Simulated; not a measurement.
An ordered 8-atom cell of SrHfN2 on the rocksalt lattice (R-3m) (it has left that coordination), relaxed with r2SCAN. It is trigonal, R-3m (No. 166); a = 3.360 Å, c = 36.285 Å in the conventional setting, 14.78 Å³ an atom. Sr is surrounded by 3 N at 2.43 Å; Hf is surrounded by 6 N at 2.15–2.39 Å; N is surrounded by 6 Sr at 2.43 Å; N is surrounded by 3 Hf at 2.15 Å; N is surrounded by 6 Hf at 2.39 Å.

```cif
data_structure
_symmetry_space_group_name_H-M 'R-3m:H'
_symmetry_Int_Tables_number 166
_cell_length_a 3.3595
_cell_length_b 3.3595
_cell_length_c 36.2850
_cell_angle_alpha 90.000
_cell_angle_beta 90.000
_cell_angle_gamma 120.000
_cell_volume 354.66
loop_
_atom_site_label
_atom_site_type_symbol
_atom_site_symmetry_multiplicity
_atom_site_Wyckoff_symbol
_atom_site_fract_x
_atom_site_fract_y
_atom_site_fract_z
_atom_site_occupancy
Sr1 Sr 6 c 0.00000 0.00000 0.87370 1
Hf1 Hf 6 c 0.66667 0.33333 0.70529 1
N1 N 3 b 0.66667 0.33333 0.83333 1
N2 N 6 c 0.00000 0.00000 0.73082 1
N3 N 3 a 0.00000 0.00000 0.00000 1
```

3 runs of the program on this cell differ in the functional (and in the settings that go with it). Levels are in eV from each run's valence top; v1 is the last filled band, c1 the first empty one.

Run A, mean stress -0.4 GPa (compression positive):
```tsv
point	v4	v3	v2	v1	c1	c2
Γ	-2.10	-1.60	-0.03	-0.03	1.93	2.05
T	-2.09	-1.81	-0.04	-0.04	1.93	2.05
H₂	-3.14	-0.86	-0.82	-0.53	2.31	2.37
```

Run B, mean stress -0.4 GPa (compression positive):
```tsv
point	v4	v3	v2	v1	c1	c2
Γ	-2.11	-1.62	-0.03	-0.03	2.61	2.75
T	-2.10	-1.83	-0.04	-0.04	2.61	2.75
H₂	-3.18	-0.87	-0.83	-0.54	3.01	3.07
```

Run C, mean stress 0.0 GPa (compression positive):
```tsv
point	v4	v3	v2	v1	c1	c2
Γ	-1.98	-1.54	-0.04	-0.04	1.40	1.40
T	-1.98	-1.74	-0.05	-0.05	1.40	1.40
H₂	-2.99	-0.75	-0.72	-0.53	1.66	1.71
```

**Question.** Match the runs to r2SCAN, HSE06, PBE0.

**Answer.** A is HSE06, B is PBE0, C is r2SCAN. In order of the gap: r2SCAN 0.42, HSE06 0.94, PBE0 1.62 eV. The stress vanishes for r2SCAN, which relaxed the cell.

Spin-unpolarised throughout. Whether this structure exists isn't addressed.

No spin-orbit coupling is included; it can move band edges with weight on the heavy atoms by tenths of an eV.

The program warns that its thresholds are loose for a hybrid's stress.

Wall-clock times with 8 atoms in the input: PBE band structure, 13 s on 2 threads; r2SCAN single point, 23 s on 2 threads; r2SCAN relaxation, 1.8 min on 2 threads; PBE relaxation, 2 min on 2 threads; PBE0 single point, 3.7 min on one NVIDIA H100 GPU, with 2 threads; HSE06 single point, 4 min on one NVIDIA H100 GPU, with 2 threads. They ran on 2 threads of AMD EPYC 7R13 (Zen 3), plus one NVIDIA H100 GPU for 2 of the runs. The times give a sense of scale, and aren't a controlled comparison. The hosts were shared with other jobs. The program was a development build.
